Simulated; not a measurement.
## Si started on a B site in wurtzite BN, 96 atoms, charge 0

The calculation used an electronic-structure code, DFT, PBEsol, PAW, plane waves.

Command:

```sh
dft run in.yaml --threads 8 --pin off --max-ram 17100MiB --runs-dir r --events-out ev --progress --plain
```

The input less its lattice and atoms (starting moments on atoms near the defect: 1 μB in all):

```yaml
crystal:
  symmetry: { detect: false }
kpoints:
  mp_grid: { grid: [1, 1, 1], shift: [0.25, 0.25, 0.25] }
hamiltonian:
  xc: pbesol
magnetization:
  spin_polarized: true
scf:
  occupations: { method: fermi_dirac, width: 0.01 }
relax:
  f_tol: 0.03
  max_steps: 80
  escape_saddle: false
  adjacent_minimum: "off"
output:
  forces: true
  eigenvalues: true
  populations: true
```

Start:

```
B Si N
1.0
     7.62299    0.00000    0.00000
     0.00000    8.80227    0.00000
     0.00000    0.00000    8.40658
B Si N
47 1 48
Direct
  0.99956 0.16423 0.99626
  0.99803 0.16766 0.49614
  0.32948 0.16615 0.99741
  0.33260 0.16655 0.50386
  0.16862 0.41393 0.00333
  0.16354 0.41598 0.50372
  0.99809 0.66308 0.99734
  0.00146 0.66609 0.49989
  0.66714 0.16576 0.99747
  0.66356 0.16777 0.49627
  0.49982 0.41259 0.99980
  0.33277 0.66613 0.99570
  0.33381 0.66645 0.49996
  0.16514 0.91506 0.00002
  0.17017 0.91946 0.49928
  0.83521 0.41601 0.99832
  0.83371 0.41658 0.49822
  0.66622 0.66485 0.00037
  0.66716 0.66423 0.50113
  0.50144 0.91932 0.00423
  0.50066 0.91856 0.50118
  0.83320 0.91622 0.99889
  0.83659 0.91638 0.50368
  0.16669 0.08405 0.25438
  0.16458 0.08190 0.75120
  0.00300 0.33338 0.24983
  0.00195 0.33492 0.75282
  0.50365 0.08305 0.24511
  0.50262 0.08018 0.75074
  0.34016 0.33326 0.25393
  0.33484 0.32945 0.75131
  0.16259 0.58434 0.24937
  0.16835 0.58086 0.75250
  0.99948 0.83148 0.25091
  0.00261 0.83192 0.75027
  0.83404 0.07737 0.25190
  0.83377 0.08187 0.75469
  0.66760 0.33081 0.25344
  0.66614 0.33728 0.74713
  0.49586 0.58125 0.24548
  0.50310 0.58624 0.75153
  0.33338 0.83287 0.25006
  0.32783 0.83452 0.75039
  0.83627 0.58393 0.24862
  0.83324 0.58194 0.75361
  0.66741 0.82877 0.24469
  0.66916 0.83112 0.74923
  0.50213 0.41809 0.50328
  0.00183 0.16813 0.18845
  0.99950 0.16548 0.68913
  0.33365 0.16363 0.18532
  0.33338 0.16416 0.68845
  0.16410 0.41564 0.19078
  0.16320 0.41727 0.68619
  0.00819 0.66739 0.18514
  0.00022 0.66700 0.68662
  0.66488 0.17006 0.18644
  0.66954 0.16171 0.68633
  0.49969 0.41972 0.18843
  0.49679 0.41954 0.68765
  0.32945 0.66784 0.18285
  0.33314 0.66819 0.69161
  0.16864 0.91289 0.18640
  0.17270 0.91441 0.68878
  0.83309 0.41651 0.18702
  0.83894 0.42037 0.69043
  0.66785 0.66828 0.18948
  0.66931 0.66531 0.68934
  0.49866 0.91776 0.18492
  0.50117 0.91620 0.68963
  0.83867 0.91448 0.18414
  0.83451 0.91217 0.68445
  0.16759 0.08652 0.43449
  0.16486 0.08607 0.93835
  0.00193 0.33356 0.43940
  0.00088 0.33623 0.93412
  0.50250 0.07862 0.43592
  0.49450 0.08327 0.94074
  0.32887 0.33160 0.43764
  0.33176 0.33667 0.93703
  0.16623 0.58172 0.43975
  0.16429 0.57894 0.93553
  0.99902 0.82763 0.43074
  0.99989 0.83377 0.93859
  0.83244 0.08098 0.43509
  0.83053 0.08236 0.94061
  0.66941 0.33387 0.43545
  0.66368 0.33302 0.93720
  0.50210 0.58324 0.44161
  0.49729 0.58236 0.93924
  0.33459 0.83095 0.43393
  0.33205 0.83367 0.94135
  0.83310 0.58454 0.43877
  0.83556 0.58479 0.93874
  0.66590 0.83149 0.43557
  0.66481 0.82956 0.93828
```

Steps:

| step | energy less the first (eV) | largest force component (eV/Å) |
| --- | --- | --- |
| start | 0.000 | 7.154 |
| 1 | -2.885 | 3.538 |
| 2 | -3.818 | 1.018 |
| 3 | -3.858 | 0.217 |
| 4 | -3.899 | 0.446 |
| 5 | -3.917 | 0.832 |
| 6 | -3.938 | 0.439 |
| 7 | -3.953 | 0.120 |
| 8 | -3.955 | 0.102 |
| 9 | -3.955 | 0.027 |

End:

```xyz
96
Lattice="7.6230 0.0000 0.0000 0.0000 8.8023 0.0000 0.0000 0.0000 8.4066" Properties=species:S:1:pos:R:3 pbc="T T T"
B     0.0018    1.4603    0.0049
B     0.0019    1.4478    4.2015
B     2.5385    1.4526    0.0033
B     2.5683    1.4645    4.2219
B     1.2609    3.6696    8.4024
B     1.2327    3.6630    4.1916
B     0.0022    5.8672    8.4044
B     0.0023    5.8680    4.2031
B     5.0884    1.4529    0.0036
B     5.0565    1.4661    4.2235
B     3.8136    3.6673    0.0128
B     2.5379    5.8748    0.0090
B     2.5348    5.8826    4.2069
B     1.2686    8.0654    0.0038
B     1.2658    8.0655    4.2041
B     6.3669    3.6701    8.4023
B     6.3951    3.6624    4.1918
B     5.0894    5.8749    0.0087
B     5.0934    5.8827    4.2066
B     3.8135    8.0650    0.0006
B     3.8135    8.0659    4.1997
B     6.3579    8.0653    0.0036
B     6.3612    8.0658    4.2032
B     1.2661    0.7201    2.1111
B     1.2652    0.7257    6.3135
B     0.0012    2.9305    2.0946
B     0.0016    2.9249    6.3042
B     3.8129    0.7233    2.0979
B     3.8128    0.7331    6.3093
B     2.5036    2.9151    2.0539
B     2.5261    2.9206    6.3525
B     1.2677    5.1331    2.0983
B     1.2703    5.1347    6.3059
B     0.0013    7.3297    2.1045
B     0.0015    7.3340    6.3069
B     6.3601    0.7205    2.1112
B     6.3603    0.7257    6.3129
B     5.1241    2.9147    2.0544
B     5.1002    2.9211    6.3533
B     3.8135    5.1473    2.0891
B     3.8130    5.1712    6.3599
B     2.5398    7.3341    2.1047
B     2.5402    7.3396    6.3080
B     6.3593    5.1332    2.0978
B     6.3557    5.1350    6.3055
B     5.0863    7.3344    2.1044
B     5.0858    7.3398    6.3080
Si    3.8137    3.5149    4.2465
N     0.0019    1.4634    1.5755
N     0.0016    1.4625    5.7772
N     2.5382    1.4505    1.5621
N     2.5387    1.4670    5.7875
N     1.2586    3.6712    1.5509
N     1.2726    3.6645    5.7766
N     0.0023    5.8656    1.5712
N     0.0019    5.8653    5.7757
N     5.0884    1.4506    1.5620
N     5.0885    1.4667    5.7888
N     3.8136    3.6603    1.5809
N     3.8138    3.6967    5.9319
N     2.5375    5.8679    1.5747
N     2.5426    5.8701    5.7837
N     1.2697    8.0613    1.5746
N     1.2708    8.0656    5.7794
N     6.3691    3.6718    1.5502
N     6.3538    3.6642    5.7764
N     5.0897    5.8681    1.5748
N     5.0840    5.8704    5.7838
N     3.8133    8.0605    1.5703
N     3.8134    8.0679    5.7770
N     6.3568    8.0612    1.5737
N     6.3560    8.0656    5.7791
N     1.2610    0.7076    3.6768
N     1.2665    0.7259    7.8820
N     0.0024    2.9300    3.6726
N     0.0019    2.9288    7.8708
N     3.8123    0.7134    3.6576
N     3.8129    0.7298    7.8780
N     2.3928    2.8805    3.5841
N     2.5325    2.9272    7.9011
N     1.2691    5.1320    3.6734
N     1.2723    5.1342    7.8751
N     0.0013    7.3217    3.6769
N     0.0014    7.3307    7.8789
N     6.3662    0.7077    3.6744
N     6.3591    0.7262    7.8819
N     5.2349    2.8814    3.5831
N     5.0942    2.9278    7.9019
N     3.8139    5.1889    3.6554
N     3.8132    5.1522    7.9107
N     2.5367    7.3357    3.6778
N     2.5406    7.3359    7.8805
N     6.3584    5.1315    3.6733
N     6.3544    5.1345    7.8747
N     5.0896    7.3362    3.6770
N     5.0852    7.3360    7.8807
```

The run converged.

Time: 2.8 min of wall time on 8 threads of a Neoverse-V1 processor, on a host shared with other runs; peak host memory 2 GiB.

Problem. How much energy did the relaxation gain, and which atom moved most?

Solution. 3.96 eV in 9 steps, from a start with small random displacements; atom 48 (Si) moved 0.17 Å, the median atom 0.04 Å (drift of the whole cell removed).

The moment started at 1 μB and ended at 1.0 μB; no other spin state is shown. The program warned that the state may not be the lowest. The one k point has no symmetry partners, which can distort the end along one axis.
